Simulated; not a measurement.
**LiAcO₂ in the NaFeO2-type structure**

Level of theory: DFT, PBE, scalar-relativistic, no spin polarisation; plane waves to 600 eV with PAW datasets, Γ-centred 8×8×8 mesh, 0.05 eV Gaussian smearing; PAW files: the program's generated set soft_2.

```
Li Ac O
1.0
     1.89496    1.09406    5.15959
    -1.89496    1.09406    5.15959
     0.00000   -2.18811    5.15959
Li Ac O
1 1 2
Direct
  0.50000 0.50000 0.50000
  0.00000 0.00000 0.00000
  0.25222 0.25222 0.25222
  0.74778 0.74778 0.74778
```

This is a trial structure made by placing the elements on a prototype's sites, so it needn't be the stable form.

The geometry was relaxed with PBE and stays fixed; the gap of the first row includes a band path, the others are on their meshes. A negative pressure means that the level wants a smaller cell.

| level | k-mesh | gap (eV) | P (GPa) | f electrons (Löwdin) | rough cost (core-min) |
| --- | --- | --- | --- | --- | --- |
| PBE | 8×8×8 | 3.17 | 0.0 | 0.67 | – |

Q: What do the gap and the pressure become under LDA (8×8×8)?

A: Gap 3.06 eV, pressure -5.8 GPa; cost about 7 core-seconds.

Q: Give the gap and the pressure for PBEsol (8×8×8).

A: Gap 3.06 eV, pressure -3.3 GPa; cost of the order of 7 core-seconds.

Q: Give the gap and the pressure for PBE with spin–orbit coupling (8×8×8).

A: Gap 3.01 eV, pressure -0.3 GPa; cost of the order of 50 core-seconds.

Q: What do the gap and the pressure become under r²SCAN (8×8×8)?

A: Gap 3.83 eV, pressure -1.0 GPa; cost of the order of 14 core-seconds.

**Why the levels differ.**

To first order a pressure P at this geometry moves the equilibrium volume by ΔV/V ≈ P/B0, with B0 = 43 GPa from PBE's equation of state: PBE with spin–orbit coupling −0.29/43.3 = −0.7 %, about 15.9 Å³/atom; r²SCAN −1.04/43.3 = −2.4 %, about 15.7 Å³/atom; PBEsol −3.28/43.3 = −7.6 %, about 14.8 Å³/atom (from 16.05). These are estimates, not relaxations, and those over 6 % overshoot where the cell shrinks, since it stiffens.

The pressures rise from LDA over PBEsol to PBE. The gradient terms favour an uneven density and so weaken the binding; PBEsol's are smaller than PBE's, and LDA has none.

Spin–orbit coupling narrows the gap on the mesh by 0.16 eV: it mixes and splits the levels near the band edges, and the outer parts move into the gap.

Semilocal functionals underestimate band gaps, commonly by a third or more.

Pressures are a third of the stress tensor's trace; costs are rough, on shared cores (Intel(R) Xeon(R) 6975P-C (Granite Rapids)).
